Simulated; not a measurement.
Level of theory: DFT PBE, scalar-relativistic, plane waves, PAW. All cells share a 420 eV cutoff and Γ-centred k meshes spaced about 0.3 Å⁻¹ or finer (0.25 for metals, 2π included). No spin polarisation.

Temperature and zero-point effects are left out.

Two relaxed structures of Si₂P₃:

A.

```xyz
5
Lattice="1.7861 1.0312 7.6163 -1.7861 1.0312 7.6163 0.0000 -2.0624 7.6163" Properties=species:S:1:pos:R:3 pbc="T T T"
Si    0.0000    0.0000   12.0430
Si    0.0000    0.0000   16.1844
P     0.0000    0.0000    9.8050
P     0.0000    0.0000    5.4777
P     0.0000    0.0000   22.5191
```

B.

```xyz
5
Lattice="-1.7271 5.4519 2.6806 1.7271 -5.4519 2.6806 1.7271 5.4519 -2.6806" Properties=species:S:1:pos:R:3 pbc="T T T"
Si    0.0000    9.0907    0.0393
Si    0.0000    1.8131    0.0393
P     0.0000    7.1579    1.2735
P     0.0000    3.7458    1.2735
P     0.0000    0.0000    1.3952
```

Problem. Which would you expect to be lower, and how large is the difference?

Solution. B is lower, by 33 meV/atom. A has space group R3m (No. 160), 16.8 Å³/atom and no gap on its mesh; B has space group Imm2 (No. 44), 20.2 Å³/atom and no gap. Counting P atoms around Si (those within 1.25 times the shortest such distance or 1.15 times the sum of covalent radii; a slash parts the counts of unlike sites), A has Si 4/6 and B has Si 4. Both come from trial cells of a structure search, whose lowest cell (P-3m1, 24.2 Å³/atom) lies 106 meV/atom below the lower of the two.

Weakly bound directions are ill-defined at this level, which has no dispersion term (R3m), and this can change margins and order among such cells. In R3m, Imm2 an odd number of electrons in the primitive cell allows no gap without spin; a larger cell or a magnetic state could open one. Cells relaxed within their symmetry can be saddle points. Some structure types and database cells were kept out of the candidates from the start, so a known form may be missing.

Time and hardware: 3 of the runs behind this (PBE cell relaxation; inputs of 5 to 10 atoms) took 91 s to 5.5 min of wall time each, on one thread of Intel Xeon at 2.5 GHz (Skylake/Cascade Lake). Launch command: `dft run input.yaml --threads 1 --pin off --max-ram 2560MiB --backend cpu --events-out ev --progress --plain --runs-dir out`. The hosts were shared with other jobs. The program was a development build.
